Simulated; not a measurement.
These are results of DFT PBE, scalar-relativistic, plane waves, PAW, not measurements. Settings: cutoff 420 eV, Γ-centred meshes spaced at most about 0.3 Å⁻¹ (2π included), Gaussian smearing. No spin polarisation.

These are static total energies at zero pressure.

Question: Order these relaxed structures of Mg₂CdS₃ by energy, lowest first, with the energy over the lowest of them.
A.

```cif
data_structure
_symmetry_space_group_name_H-M 'P-3m1'
_symmetry_Int_Tables_number 164
_cell_length_a 3.7640
_cell_length_b 3.7640
_cell_length_c 9.2339
_cell_angle_alpha 90.000
_cell_angle_beta 90.000
_cell_angle_gamma 120.000
_cell_volume 113.30
loop_
_atom_site_label
_atom_site_type_symbol
_atom_site_symmetry_multiplicity
_atom_site_Wyckoff_symbol
_atom_site_fract_x
_atom_site_fract_y
_atom_site_fract_z
_atom_site_occupancy
Mg1 Mg 2 d 0.33333 0.66667 0.66202 1
Cd1 Cd 1 a 0.00000 0.00000 0.00000 1
S1 S 2 d 0.66667 0.33333 0.82208 1
S2 S 1 b 0.00000 0.00000 0.50000 1
```

B.

```cif
data_structure
_symmetry_space_group_name_H-M 'Cmc2_1'
_symmetry_Int_Tables_number 36
_cell_length_a 12.2785
_cell_length_b 7.0891
_cell_length_c 6.6219
_cell_angle_alpha 90.000
_cell_angle_beta 90.000
_cell_angle_gamma 90.000
_cell_volume 576.39
loop_
_atom_site_label
_atom_site_type_symbol
_atom_site_symmetry_multiplicity
_atom_site_Wyckoff_symbol
_atom_site_fract_x
_atom_site_fract_y
_atom_site_fract_z
_atom_site_occupancy
Mg1 Mg 8 b 0.33195 0.16589 0.50143 1
Cd1 Cd 4 a 0.50000 0.67045 0.50197 1
S1 S 4 a 0.50000 0.67594 0.11354 1
S2 S 8 b 0.32812 0.16094 0.12832 1
```

C.

```cif
data_structure
_symmetry_space_group_name_H-M 'R3m:H'
_symmetry_Int_Tables_number 160
_cell_length_a 3.8427
_cell_length_b 3.8427
_cell_length_c 28.9907
_cell_angle_alpha 90.000
_cell_angle_beta 90.000
_cell_angle_gamma 120.000
_cell_volume 370.74
loop_
_atom_site_label
_atom_site_type_symbol
_atom_site_symmetry_multiplicity
_atom_site_Wyckoff_symbol
_atom_site_fract_x
_atom_site_fract_y
_atom_site_fract_z
_atom_site_occupancy
Mg1 Mg 3 a 0.00000 0.00000 0.15063 1
Mg2 Mg 3 a 0.33333 0.66667 0.04668 1
Cd1 Cd 3 a 0.66667 0.33333 0.25754 1
S1 S 3 a 0.66667 0.33333 0.10725 1
S2 S 3 a 0.33333 0.66667 0.20956 1
S3 S 3 a 0.00000 0.00000 0.00784 1
```

Answer: B (0 meV/atom), A (57 meV/atom), C (78 meV/atom). Forms: B Cmc2_1; A P-3m1; C R3m. Counting S atoms around Cd and Mg (those within 1.25 times the shortest such distance or 1.15 times the sum of covalent radii; a plus sign parts nearer from farther groups): B has Mg 4, Cd 4; A has Mg 6, Cd 6; C has Mg 3+3, Cd 4. All come from invented guesses.

Cells relaxed within their symmetry can be saddle points. Some structure types and database cells were kept out of the candidates from the start, so a known form may be missing.
